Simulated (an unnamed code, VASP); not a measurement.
# Si26C27 (V_Si) in two plane-wave programs, part 2 of 2

One calculation is typed for both programs; each brings its own data sets. How far apart do they land? The cell is taken from a series of runs on this material, whose earlier steps may have relaxed, scaled, displaced or heated it; both programs get it as it stands.

VASP 6.6.1 and the unnamed code.

So far. Step 2 (VASP: single point, r2SCAN, pair 1): The run ends at a pressure of 0.36 GPa, with forces up to 1.6 eV/Å.

### Step 5. VASP: single point, r2SCAN, pair 2

Level of this step: r2SCAN; plane waves and PAW (Si, C) (VASP).

With cell and atoms fixed, the geometry can't cause a difference; cores, projectors, grids and the points listed under the comparison can.

File INCAR:

```
SYSTEM = Si26C27
PREC = Accurate
ENCUT = 580
EDIFF = 1E-06
NELM = 120
ISMEAR = 0
SIGMA = 0.01
LREAL = Auto
ALGO = Normal
METAGGA = R2SCAN
LASPH = .TRUE.
NBANDS = 144
LORBIT = 11
LWAVE = .FALSE.
LCHARG = .FALSE.
ISIF = 2
ISYM = 0
GGA_COMPAT = .FALSE.
EFERMI = MIDGAP
LMIXTAU = .TRUE.
KPAR = 4
```

File POSCAR:

```
Si26C27
1.0
    0.0000000000      6.5348887282      6.5348887282
    6.5348887282      0.0000000000      6.5348887282
    6.5348887282      6.5348887282      0.0000000000
Si C
26 27
Direct
    0.0001198242      0.0000068026      0.9988894933
    0.0001137038      0.0000056311      0.3336429791
    0.0021149893      0.9962241773      0.6671933309
    0.0000907058      0.3347269472      0.9989362614
    0.9992427347      0.3338641415      0.3327777082
    0.9992017121      0.3338169426      0.6668931219
    0.0021482712      0.6682783166      0.9951239630
    0.9991923623      0.6679938880      0.3327327121
    0.0018292835      0.6683584753      0.6672359175
    0.3342956989      0.0001504903      0.9990609392
    0.3336431591      0.9962581315      0.3356590001
    0.3339667851      0.9959629429      0.6674702460
    0.3336397494      0.3367551244      0.9951735283
    0.3333524230      0.3338137121      0.3327324931
    0.3336971697      0.3364610749      0.6672291969
    0.3339639041      0.6685689681      0.9948228795
    0.3337148943      0.6683428301      0.3353846634
    0.6655898378      0.0001888913      0.9990961858
    0.6653837981      0.0000076751      0.3336414405
    0.6655284192      0.0001475820      0.6678613385
    0.6653906629      0.3347358784      0.9989092561
    0.6654112303      0.3347502665      0.3336135558
    0.6616262876      0.3367257770      0.6671963059
    0.6655352807      0.6689190653      0.9990594787
    0.6616030238      0.6682975782      0.3356666997
    0.6613072952      0.6686096991      0.6674799053
    0.0827520965      0.0840452940      0.0829751506
    0.0827715720      0.0843207065      0.4163542584
    0.0828686252      0.0842629118      0.7493293971
    0.0827745628      0.4174174945      0.0832633507
    0.0827905267      0.4173681302      0.4163142028
    0.0827789697      0.4174352817      0.7493427284
    0.0828653098      0.7504469531      0.0831525714
    0.0828032828      0.7504417667      0.4163393953
    0.0647210831      0.7567461000      0.7555575163
    0.4151532396      0.0849776223      0.0838685156
    0.4158390820      0.0842596050      0.4163881968
    0.4151279020      0.0850915449      0.7486660082
    0.4158130564      0.4174750080      0.0831970586
    0.4158086331      0.4174161516      0.4163257215
    0.4221320771      0.3992098732      0.7556288389
    0.4151279777      0.7497417136      0.0839806129
    0.4220692346      0.7567322933      0.3982203806
    0.4223364041      0.7570180249      0.7558448657
    0.7494470493      0.0840210921      0.0829742198
    0.7494460744      0.0840403789      0.4163025739
    0.7503593039      0.0849720245      0.7486831071
    0.7494348586      0.4174072211      0.0829575558
    0.7497115858      0.4174241908      0.4163341847
    0.7496548001      0.4174718212      0.7493345557
    0.7503622668      0.7497600408      0.0838972509
    0.7496271802      0.7504993956      0.4163838613
    0.7504535876      0.7497471601      0.7486524686
```

File KPOINTS:

```
Points of the shifted mesh
8
Reciprocal
 0.2500000000  0.2500000000  0.2500000000 1
 0.2500000000  0.2500000000  0.7500000000 1
 0.2500000000  0.7500000000  0.2500000000 1
 0.2500000000  0.7500000000  0.7500000000 1
 0.7500000000  0.2500000000  0.2500000000 1
 0.7500000000  0.2500000000  0.7500000000 1
 0.7500000000  0.7500000000  0.2500000000 1
 0.7500000000  0.7500000000  0.7500000000 1
```

The projector-augmented-wave data sets are Si and C (PBE family, release 64).

On the command line:

```console
$ mpirun -np 8 vasp_std
```

Numbers of over 12 decimals in the logs are rounded to 6 here.

The log of the run:

```text
[banner, memory and clock lines left out]
running    8 mpi-ranks, on    1 nodes
[...]
[... a notice as in an earlier step ...]

 [... a notice as in an earlier step ...]

 LDA part: xc-table for (None), standard interpolation
 POSCAR, INCAR and KPOINTS ok, starting setup
[...]
entering main loop
       N       E                     dE             d eps       ncg     rms          rms(c)
DAV:   1     0.602154693877E+03    0.60215E+03   -0.10698E+05  2304   0.150E+03
DAV:   2    -0.501869899722E+03   -0.11040E+04   -0.10462E+04  2800   0.254E+02
DAV:   3    -0.580243464911E+03   -0.78374E+02   -0.77203E+02  2776   0.629E+01
DAV:   4    -0.582105184389E+03   -0.18617E+01   -0.18528E+01  2808   0.105E+01
[...]
DAV:  25    -0.504879603524E+03    0.16035E-05   -0.25889E-05  2728   0.129E-02    0.509E-02
DAV:  26    -0.504879605126E+03   -0.16021E-05   -0.61943E-06  2344   0.613E-03    0.346E-02
DAV:  27    -0.504879605120E+03    0.67121E-08   -0.34581E-06  2088   0.452E-03
   1 F= -.50487961E+03 E0= -.50487961E+03  d E =-.148925E-62
```

OUTCAR, selected parts (step 5):

```text
  Total        1.1032089      1.1138818      1.1159242      0.2631949      0.2694298      0.2867283
  in kB        3.1668227      3.1974599      3.2033227      0.7555156      0.7734133      0.8230695
  external PRESSURE =       3.1892018 kB  Pullay stress =       0.0000000 kB

 POSITION                                       TOTAL-FORCE (eV/Angst)
 -----------------------------------------------------------------------------------
      6.52768      6.52841      0.00083         0.211764     -0.001134      0.000920
      2.18036      2.18106      0.00078         0.005199     -0.208323      0.004563
     10.87025      4.37386      6.52404         0.359719     -0.353244      1.253089
      8.71534      6.52853      2.18800         0.002399      0.006805     -0.203242
      4.35643      8.70461      8.71171         0.166572      0.167270      0.163122
      6.53953     10.88774      8.71113        -0.164468     -0.163281      0.162170
     10.87015      6.51706      4.38116         0.357822      1.242003     -0.352581
      6.53964      8.70398     10.89488        -0.166716      0.164408     -0.161693
      8.72796      4.37227      4.37960        -1.205273     -0.357132     -0.361284
      6.52974      8.71334      2.18557         0.297381     -0.295898     -0.295114
      8.70393      4.37382      8.69076         1.247375     -0.351624      0.355192
     10.87035      6.54428      8.69094         0.374238     -1.218468      0.368795
      8.70401      8.68365      4.38096         1.241714      0.353852     -0.353530
      4.35581      4.35279      4.35986         0.166210     -0.162371     -0.163602
[...]
-----------------------------------------------------------------------------------
    total drift:                                0.008299      0.004641     -0.006825

  FREE ENERGIE OF THE ION-ELECTRON SYSTEM (eV)
  ---------------------------------------------------
  free  energy   TOTEN  =      -504.8796051197 eV

  energy  without entropy=     -504.8796051197  energy(sigma->0) =     -504.87960512

[... 1 part as in an earlier step ...]
```

The run ends at a pressure of 0.32 GPa, with forces up to 1.4 eV/Å.

### Step 6. The unnamed code: single point, r2SCAN, pair 2

The same cell, functional and mesh now go to the unnamed code.

The cell is taken from a series of runs on this material, whose earlier steps may have relaxed, scaled, displaced or heated it; both programs get it as it stands.

File input.yaml:

```yaml
crystal:
  checkpoint: "../qm2_M2.relax.run"
  host: checkpoint
basis:
  ecutwfc: 500
  xc_grid: 2
hamiltonian:
  xc: r2scan
  pseudopotentials: { kind: paw, paw: { folder: soft_1 } }
kpoints:
  mp_grid: { grid: [2, 2, 2], shift: [0.5, 0.5, 0.5] }
scf:
  occupations: { method: fixed }
  max_iter: 60
output:
  forces: true
  eigenvalues: true
  charged_corrections: { defect_position: [0.333333, 0.666667, 0.666667] }
checkpoint:
  read: "../qm2_M2.relax.run"
  write: "../qm2_M2.point_neutral.run"
  compress: false
  write_wavefunctions: false
  write_every: 100000
```

On the command line:

```console
$ dft run input.yaml --threads 8 --pin off --max-ram 15073MiB --backend cpu --events-out ev --progress --plain --runs-dir out
```

The log of the run:

```text
Warning: checkpoint.read: spin treatment differs: saved collinear, current unpolarized; the saved charge density seeds this run and the saved magnetisation is not carried: this deck is unpolarised; the saved density holds an absolute magnetisation of 2.3e0 μB; saved orbitals and DFT+U occupations are not carried; the saved kinetic-energy density and PAW projector densities are carried summed over spin
[...]
max |Σ_I F_I| component: 1.99e-3 eV/Å
--- Band table (eV) ---
  k-point 0: bands = [... 102 lower, 8.2697, 8.7713, 8.7717, 9.3612, 9.7248, 9.7253, 12.0121, 12.0123, ... 13 higher]
  k-point 1: bands = [... 102 lower, 8.2601, 8.4005, 8.6353, 8.8136, 9.5979, 9.6573, 11.3958, 12.5956, ... 13 higher]
  k-point 2: bands = [... 102 lower, 8.2599, 8.4006, 8.6348, 8.8140, 9.5978, 9.6574, 11.3958, 12.5957, ... 13 higher]
  k-point 3: bands = [... 102 lower, 8.2600, 8.4005, 8.6351, 8.8134, 9.5978, 9.6578, 11.3959, 12.5955, ... 13 higher]
[key lines of the parts left out:]
SCF converged after 10 iterations
Free energy (F): -23418.619902 eV
Fermi energy:    9.361176 eV
```

Elapsed: 7.8 s, on 8 threads of Intel Xeon 6975P-C (Granite Rapids), shared host; peak memory 2.5 GiB.

### Step 7. Side by side

Compared:

```csv
quantity,unnamed code,VASP,difference
gap on the k mesh (eV),0.237,0.236,+0.001
```

Forces on 9 of the 53 atoms, those with the largest forces and the largest differences (eV/Å; atoms numbered as in POSCAR):

```csv
atom,"unnamed code x, y, z","VASP x, y, z"
Si3,"0.363, -0.359, 1.261","0.360, -0.353, 1.253"
Si7,"0.361, 1.250, -0.357","0.358, 1.242, -0.353"
Si11,"1.253, -0.357, 0.359","1.247, -0.352, 0.355"
Si12,"0.376, -1.228, 0.374","0.374, -1.218, 0.369"
Si13,"1.248, 0.358, -0.357","1.242, 0.354, -0.354"
Si16,"0.379, 0.375, -1.225","0.376, 0.372, -1.214"
Si23,"-0.359, 0.360, 1.258","-0.353, 0.359, 1.250"
Si25,"-0.358, 1.255, 0.361","-0.352, 1.246, 0.360"
Si26,"-1.230, 0.376, 0.373","-1.221, 0.373, 0.367"
```

The forces differ by 3.3 meV/Å r.m.s., which is 0.8 % of the r.m.s. force of 0.412 eV/Å (both taken over all components). A gap on the mesh is an upper bound, since the band edges may lie between its points. VASP's last cycles still show a density residual of 3e-03, so its state may not be settled.

### Step 8. The unnamed code: single point, r2SCAN, pair 3

With cell and atoms fixed, the geometry can't cause a difference; cores, projectors, grids and the points listed under the comparison can.

The cell is taken from a series of runs on this material, whose earlier steps may have relaxed, scaled, displaced or heated it; both programs get it as it stands.

input.yaml, the sections that differ from step 6:

```yaml
crystal:
  checkpoint: "../qm1_M1.relax.run"
  host: checkpoint
checkpoint:
  read: "../qm1_M1.relax.run"
  write: "../qm1_M1.point_neutral.run"
  compress: false
  write_wavefunctions: false
  write_every: 100000
# basis, hamiltonian, kpoints, scf, output: as in step 6
```

The log of the run:

```text
[...]
Crystal: 53 atoms, lattice volume = 558.142 Å³
Basis set: ecut = 500 eV, 14163 PW (Γ), exchange–correlation on 144×144×144 points (8 copies of the dense FFT grid, shifted against one another)
Bands: 159, of which v1, the nominal top of the filled ones, is band 106 counted from 1 (105 counted from 0)
Symmetry: 1 space group operations
[...]
k-points: 4 of 8 (time reversal used)
[...]
max |Σ_I F_I| component: 4.80e-3 eV/Å
--- Band table (eV) ---
  k-point 0: bands = [... 102 lower, 8.2460, 8.7285, 8.7288, 9.5373, 9.8958, 9.9414, 11.9893, 11.9998, ... 13 higher]
  k-point 1: bands = [... 102 lower, 8.2268, 8.3801, 8.6070, 8.9788, 9.7668, 9.8628, 11.3843, 12.5704, ... 13 higher]
  k-point 2: bands = [... 102 lower, 8.2271, 8.3801, 8.6073, 8.9785, 9.7668, 9.8629, 11.3843, 12.5704, ... 13 higher]
  k-point 3: bands = [... 102 lower, 8.2257, 8.3832, 8.6141, 9.0283, 9.7775, 9.8233, 11.3840, 12.5747, ... 13 higher]
[key lines of the parts left out:]
SCF converged after 11 iterations
Free energy (F): -23418.879312 eV
Fermi energy:    9.537331 eV
```

It took 8.2 s on 8 threads of Intel Xeon 6975P-C (Granite Rapids), shared host; peak memory 2.6 GiB.

### Step 9. VASP: single point, r2SCAN, pair 3

The same cell, functional and mesh now go to VASP, with its own data sets.

INCAR is that of step 5.

File POSCAR:

```
Si26C27
1.0
    0.0000000000      6.5348887282      6.5348887282
    6.5348887282      0.0000000000      6.5348887282
    6.5348887282      6.5348887282      0.0000000000
Si C
26 27
Direct
    0.0006512495      0.9988538359      0.0002339879
    0.0006249105      0.9989014396      0.3343239452
    0.0012522084      0.0000720725      0.6664268696
    0.0006249105      0.3329437932      0.0002815916
    0.0001961781      0.3326078054      0.3339879574
    0.0001797607      0.3325348783      0.6674326624
    0.0012522084      0.6650467176      0.0014522245
    0.0001797607      0.6660525104      0.3339150303
    0.0011180463      0.6650564015      0.6664365535
    0.3345891932      0.9989010935      0.0002812455
    0.3339810362      0.9971891792      0.3359656091
    0.3341073004      0.9963416800      0.6671563616
    0.3339810362      0.3345854570      0.9985693312
    0.3340854731      0.3324180846      0.3337982366
    0.3338299980      0.3347661252      0.6669926396
    0.3341073004      0.6657762096      0.9977218320
    0.3338299980      0.6656124876      0.3361462772
    0.6662335312      0.9992406364      0.0006207884
    0.6665220516      0.9988345128      0.3343781809
    0.6662838967      0.9991456822      0.6680546928
    0.6665220516      0.3329980288      0.0002146648
    0.6665165566      0.3330166650      0.3343968170
    0.6644134015      0.3354724246      0.6672303770
    0.6662838967      0.6666745408      0.0005258342
    0.6644134015      0.6658502250      0.3368525766
    0.6638369191      0.6661073038      0.6674874558
    0.0836906178      0.0825643613      0.0839445133
    0.0836888699      0.0830142128      0.4171432534
    0.0837468326      0.0829707161      0.7503484588
    0.0836888699      0.4157631014      0.0843943648
    0.0837526870      0.4159035145      0.4172836665
    0.0836600284      0.4157600685      0.7503755749
    0.0837468326      0.7489683068      0.0843508682
    0.0836600284      0.7489954229      0.4171402206
    0.0572601017      0.7580196166      0.7593997686
    0.4161632575      0.0832744132      0.0846545652
    0.4168231081      0.0830612227      0.4171629243
    0.4162499322      0.0832480990      0.7500367935
    0.4168231081      0.4157827723      0.0844413747
    0.4168145340      0.4157909738      0.4171711259
    0.4233292128      0.3967072535      0.7570815965
    0.4162499322      0.7486566415      0.0846282510
    0.4233292128      0.7557014445      0.3980874056
    0.4230190446      0.7551834548      0.7565636068
    0.7503476271      0.0825700659      0.0839502179
    0.7503369330      0.0825931544      0.4173202357
    0.7503005044      0.0833390429      0.7502505866
    0.7503369330      0.4159400836      0.0839733064
    0.7507575036      0.4158659949      0.4172461470
    0.7507620444      0.4159152314      0.7504245599
    0.7503005044      0.7488704346      0.0847191950
    0.7507620444      0.7490444078      0.4172953834
    0.7504615199      0.7488516962      0.7502318482
```

KPOINTS is that of step 5.

On the command line:

```console
$ mpirun -np 8 vasp_std
```

The log of the run:

```text
[... set-up lines as in an earlier step ...]
 entering main loop
       N       E                     dE             d eps       ncg     rms          rms(c)
DAV:   1     0.602809013203E+03    0.60281E+03   -0.10698E+05  2304   0.150E+03
DAV:   2    -0.503085307295E+03   -0.11059E+04   -0.10485E+04  2824   0.254E+02
DAV:   3    -0.580630869043E+03   -0.77546E+02   -0.76455E+02  2760   0.627E+01
DAV:   4    -0.582473429151E+03   -0.18426E+01   -0.18336E+01  2816   0.105E+01
[...]
DAV:  20    -0.505137162140E+03    0.15162E-05   -0.67407E-07  1368   0.322E-03    0.436E-03
DAV:  21    -0.505137164431E+03   -0.22911E-05   -0.54868E-07  1344   0.239E-03    0.649E-04
DAV:  22    -0.505137164950E+03   -0.51889E-06   -0.14528E-07  1344   0.151E-03
   1 F= -.50513716E+03 E0= -.50513716E+03  d E =-.489021E-59
```

OUTCAR, selected parts (step 9):

```text
  Total        1.1276283      0.9732715      0.9738693     -0.0805168      0.3853224     -0.0854110
  in kB        3.2369200      2.7938303      2.7955462     -0.2311279      1.1060894     -0.2451769
  external PRESSURE =       2.9420988 kB  Pullay stress =       0.0000000 kB

 POSITION                                       TOTAL-FORCE (eV/Angst)
 -----------------------------------------------------------------------------------
      6.52893      0.00578      6.53165         0.065047      0.004739     -0.000257
      8.71248      2.18885      6.53179         0.002415     -0.066855      0.002469
      4.35550      4.36321      0.00865        -0.096200      0.099024      0.414943
      2.17759      0.00592      2.17983         0.001737     -0.000172     -0.067420
      4.35613      2.18386      2.17484         0.036256      0.081350      0.082544
      6.53468      4.36277      2.17425        -0.083547     -0.038832      0.085612
      4.35550      0.01767      4.35419        -0.096141      0.416351      0.097523
      6.53468      2.18327      4.35375        -0.084068      0.085476     -0.039828
      8.70116      4.36240      4.35338        -0.385581      0.076456      0.073570
      6.52955      2.18834      8.71421         0.155007     -0.196152     -0.197298
      8.71202      4.37803      8.69905         0.731881     -0.095323      0.015798
     10.87077      6.54315      8.69434         0.170700     -0.631859      0.097481
      8.71202      8.70807      4.36901         0.731540      0.017661     -0.097821
      4.35365      4.36455      4.35553         0.100106     -0.097250     -0.095254
[...]
-----------------------------------------------------------------------------------
    total drift:                               -0.001739      0.006264     -0.004040

  FREE ENERGIE OF THE ION-ELECTRON SYSTEM (eV)
  ---------------------------------------------------
  free  energy   TOTEN  =      -505.1371649504 eV

  energy  without entropy=     -505.1371649504  energy(sigma->0) =     -505.13716495

[... 1 part as in an earlier step ...]
```

The run ends at a pressure of 0.29 GPa, with forces up to 0.74 eV/Å.

### Step 10. Comparison

The two programs side by side:

```csv
quantity,unnamed code,VASP,difference
gap on the k mesh (eV),0.229,0.229,0.000
```

Forces on 8 of the 53 atoms, those with the largest forces and the largest differences (eV/Å; atoms numbered as in POSCAR):

```csv
atom,"unnamed code x, y, z","VASP x, y, z"
Si3,"-0.098, 0.095, 0.423","-0.096, 0.099, 0.415"
Si11,"0.735, -0.101, 0.021","0.732, -0.095, 0.016"
Si12,"0.173, -0.638, 0.102","0.171, -0.632, 0.097"
Si13,"0.737, 0.016, -0.096","0.732, 0.018, -0.098"
Si16,"0.171, 0.099, -0.638","0.170, 0.094, -0.632"
Si23,"-0.124, 0.111, 0.668","-0.121, 0.110, 0.660"
Si25,"-0.124, 0.665, 0.108","-0.121, 0.660, 0.111"
Si26,"-0.651, 0.134, 0.138","-0.643, 0.132, 0.132"
```

The forces differ by 2.8 meV/Å r.m.s., which is 1.4 % of the r.m.s. force of 0.206 eV/Å (both taken over all components). A gap on the mesh is an upper bound, since the band edges may lie between its points.

### Step 11. Results

* r.m.s. force difference (single point, r2SCAN, pair 1): 0.77 % of the r.m.s. force
* r.m.s. force difference (single point, r2SCAN, pair 2): 0.81 % of the r.m.s. force
* r.m.s. force difference (single point, r2SCAN, pair 3): 1.4 % of the r.m.s. force

The r.m.s. force difference is 1.4 % of the r.m.s. force (single point, r2SCAN, pair 3), within the 3 % picked in this series as the mark of a large difference. Such differences can come from data sets, numerical settings and the points named under the comparisons, not from the functional's error against experiment.

[Lines on the potential files, build, host, timing and source positions are cut from VASP's logs without a mark.]

[Logs are printed without paths, hosts, clocks, repeated set-up lines and the standing remarks that a program may print on its own settings, such as how far it seeks lower states.]

[Hosts, paths, dates, database ids (printed as entryN), source tags and the programs' standing remarks are cut or masked in the printed files.]

[VASP runs that did not converge can be left out without a line of their own.]
